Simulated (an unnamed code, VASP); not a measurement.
**C3N4: VASP beside the unnamed code**

Contents of INCAR:

```
  PREC = Accurate
  ENCUT = 600
  EDIFF = 1E-6
  ISMEAR = 0
  SIGMA = 0.1
  LREAL = False
  LASPH = True
  NELM = 60
  ALGO = Fast
  ISIF = 3
  LWAVE = False
  LCHARG = False
  GGA = PE
  IBRION = 2
  NSW = 100
  EDIFFG = -0.01
```

Contents of KPOINTS:

```
regular mesh
0
Gamma
  12 12 12
```

The input POSCAR:

```
C3N4
1.0
    3.4516217087      0.0000000000      0.0000000000
    0.0000000000      3.4516217087      0.0000000000
    0.0000000000      0.0000000000      3.4516217087
C N
3 4
Direct
    0.5000000000      0.5000000000      0.0000000000
    0.0000000000      0.5000000000      0.5000000000
    0.5000000000      0.0000000000      0.5000000000
    0.5000000000      0.5000000000      0.5000000000
    0.5000000000      0.0000000000      0.0000000000
    0.0000000000      0.5000000000      0.0000000000
    0.0000000000      0.0000000000      0.5000000000
```

Input for the unnamed code:

```yaml
crystal:
  lattice:
    - [3.4516217087, 0.0, 0.0]
    - [0.0, 3.4516217087, 0.0]
    - [0.0, 0.0, 3.4516217087]
  atoms:
    - { symbol: C, position: [0.5, 0.5, 0.0] }
    - { symbol: C, position: [0.0, 0.5, 0.5] }
    - { symbol: C, position: [0.5, 0.0, 0.5] }
    - { symbol: "N", position: [0.5, 0.5, 0.5] }
    - { symbol: "N", position: [0.5, 0.0, 0.0] }
    - { symbol: "N", position: [0.0, 0.5, 0.0] }
    - { symbol: "N", position: [0.0, 0.0, 0.5] }
basis:
  ecutwfc: 420
kpoints:
  mp_grid: { grid: [12, 12, 12] }
hamiltonian:
  xc: pbe
scf:
  occupations: { method: gaussian, width: 0.1 }
output:
  forces: true
  stress: true
  eigenvalues: true
relax:
  adjacent_minimum: "off"
  f_tol: 0.01
  max_steps: 80
  cell: { stress_tol: 0.05 }
```

Change from the starting cell: species swapped into the W3N4 type (Pm-3m, No. 221).

Alike in both runs: task relaxation of cell and atoms; functional PBE; k mesh 12 × 12 × 12; occupations gaussian, width 0.1 eV; no spin polarisation.

```csv
,VASP,unnamed code
version,VASP 6.6.1,unnamed code
potentials or method,"VASP PAW PBE potentials, release 64 (C, N)","scalar-relativistic, plane waves, PAW"
plane-wave cutoff (eV),600,420
valence electrons in the cell,32,32
```

The unnamed code gave:

| Quantity | Value |
| --- | --- |
| gap on the k mesh at the Fermi level, each at its own relaxed structure (eV) | none |
| relaxed volume (Å³/atom) | 5.91 |
| relaxed cell length with the largest relative difference (Å) | 3.458 |

Question: Estimate VASP's values.

Answer: gap on the k mesh at the Fermi level, each at its own relaxed structure (eV): none; relaxed volume (Å³/atom): 5.90; relaxed cell length with the largest relative difference (Å): 3.456.

A gap of «none» marks a metal or a gap that the smearing closes.

Run times:

- unnamed code: 30 s of wall time on 1 thread of an Arm Neoverse V2, started by `dft run input.yaml --threads 1 --pin off --max-ram 2048MiB --backend cpu --events-out ev --progress --plain --runs-dir out`.

Each run was timed once on a shared host, so it is rough. The unnamed code's time covers its whole relaxation, of 6 steps. The unnamed code was a development build.
